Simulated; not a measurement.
input.yaml

```yaml
crystal:
  lattice:
    - [3.5812356362, 0.0, 0.0]
    - [-1.7906178181, 3.1014410379, 0.0]
    - [0.0, 0.0, 5.6218988959]
  atoms:
    - { symbol: Hg, position: [0.3333333333, 0.6666666667, 0.25] }
    - { symbol: Hg, position: [0.6666666667, 0.3333333333, 0.75] }
hamiltonian:
  xc: pbe
  pseudopotentials:
    kind: paw
    paw:
      Hg: "pseudopotentials/Hg.paw"
basis:
  ecutwfc: 420
  fft_grid_basis: typed
kpoints:
  mp_grid: { grid: [17, 17, 9], shift: [0, 0, 0] }
magnetization:
  spin_polarized: false
scf:
  occupations: { method: fermi_dirac, width: 0.1 }
```

Terminal output

```
Engine: dft, x86_64-unknown-linux-gnu
Pseudopotentials: kind: paw
Pseudopotential: Hg, paw, valence charge 20, recommended cutoff 420 eV (normal) 
Functional definition: PBE
  parameter kappa = 0.804
  parameter beta = 0.06672455060314922
  exchange = pbe_x(kappa = kappa, mu = beta*pi^2/3)
  correlation = pbe_c(beta = beta)
Crystal: 2 atoms, lattice volume = 62.442 Å³
Basis set: ecut = 420 eV, 1201 PW (Γ)
Bands: 24, of which v1, the nominal top of the filled ones, is band 20 counted from 1 (19 counted from 0)
Symmetry: 24 space group operations
Space group: P63/mmc (ITA 194), of the structure as read, at distance tolerance 4.0e-5 Å
k-points: 165 of 2601
Non-local potential: Hg, projectors of the file, l = 0: 3, l = 1: 2, l = 2: 2, l = 3: 1
PAW form: soft (Blöchl's): semilocal exchange-correlation on the pseudo side does not see the compensation charge
PAW one-centre angular grid: Hg, 590 points (default); XC on 64 Gauss nodes
Initial density: superposition of atomic densities (neutral atoms: chi_scale 0, normalization atom), corrected by the library's trained network
Initial wavefunctions: pseudopotential atomic-orbital guess
Functional: x = pbe(κ = 0.804, μ = 0.2195149727645171), c = pbe(β = 0.06672455060314922)
SCF iter   1: F=—  HF=-27626.920740 eV  |F-HF|=—  |Δ(HF+E_count)|=         —  Δρ=1.71e-3  dr2=1.91e-3  ethr=1.77e-3  ⟨swp⟩=5.6  Hψ=14918  notcnv=0
SCF iter   2: F=—  HF=-27626.921836 eV  |F-HF|=—  |Δ(HF+E_count)|=   1.10e-3  Δρ=1.08e-3  dr2=8.85e-4  ethr=4.78e-6  ⟨swp⟩=2.1  Hψ=7187  notcnv=0
SCF iter   3: F=—  HF=-27626.921801 eV  |F-HF|=—  |Δ(HF+E_count)|=   3.57e-5  Δρ=3.08e-4  dr2=4.28e-5  ethr=2.21e-6  ⟨swp⟩=2.0  Hψ=5913  notcnv=0
SCF iter   4: F=—  HF=-27626.921843 eV  |F-HF|=—  |Δ(HF+E_count)|=   4.28e-5  Δρ=1.25e-4  dr2=1.25e-5  ethr=1.07e-7  ⟨swp⟩=2.0  Hψ=6933  notcnv=0
SCF iter   5: F=—  HF=-27626.921844 eV  |F-HF|=—  |Δ(HF+E_count)|=   4.89e-7  Δρ=3.05e-5  dr2=6.79e-7  ethr=3.13e-8  ⟨swp⟩=2.0  Hψ=5935  notcnv=0
SCF iter   6: F=-27626.921846 eV  HF=-27626.921845 eV  |F-HF|=1.19e-7  |Δ(HF+E_count)|=   1.53e-6  Δρ=9.49e-6  dr2=7.55e-8  ethr=2.50e-10  ⟨swp⟩=3.0  Hψ=9899  notcnv=0
SCF 1 converged in 6 iterations: F = -27626.921846 eV  dr2 = 7.55e-8
SCF converged after 6 iterations
Free energy (F): -27626.921846 eV
Harris-Foulkes:  -27626.921845 eV  (|F-HF|=1.19e-7)
Internal energy: -27626.919295 eV  (E = F + TS)
E sigma→0 (E₀):  -27626.920570 eV
Entropy (-TS):   -0.002551 eV (-1.275 meV/atom)
Fermi energy:    9.653551 eV
--- Per-component energies (eV) ---
  E_band       = -941.843393
  E_kinetic    = 1209.689265
  E_local      = -5852.747063  (includes V_loc(G=0)·N_el)
  E_nonlocal   = 145.737707
  E_hartree    = 2484.453973
  E_xc         = -440.431219
  E_vxc        = -523.680922  (∫ρ·V_xc dr)
  E_paw        = -19891.772843  (= ΣΔE_a)
  E_vpaw       = -889.762916  (= ΣTr[D̂ρ^β])
  E_aug_tail   = 0.001871  (compensation charges beyond the density's cutoff)
  E_ewald      = -5281.850986
  E_smearing   = -0.002551  (= −TS)
  E_closure    = -0.000000  (closes the sum)
  Σ components = -27626.921846   (vs F -27626.921846, Δ=0.00e0)
```

Time and hardware: the run behind this (2 atoms in its input) needed 7.3 s (wall time) on one thread (processor not recorded). The program was a development build.
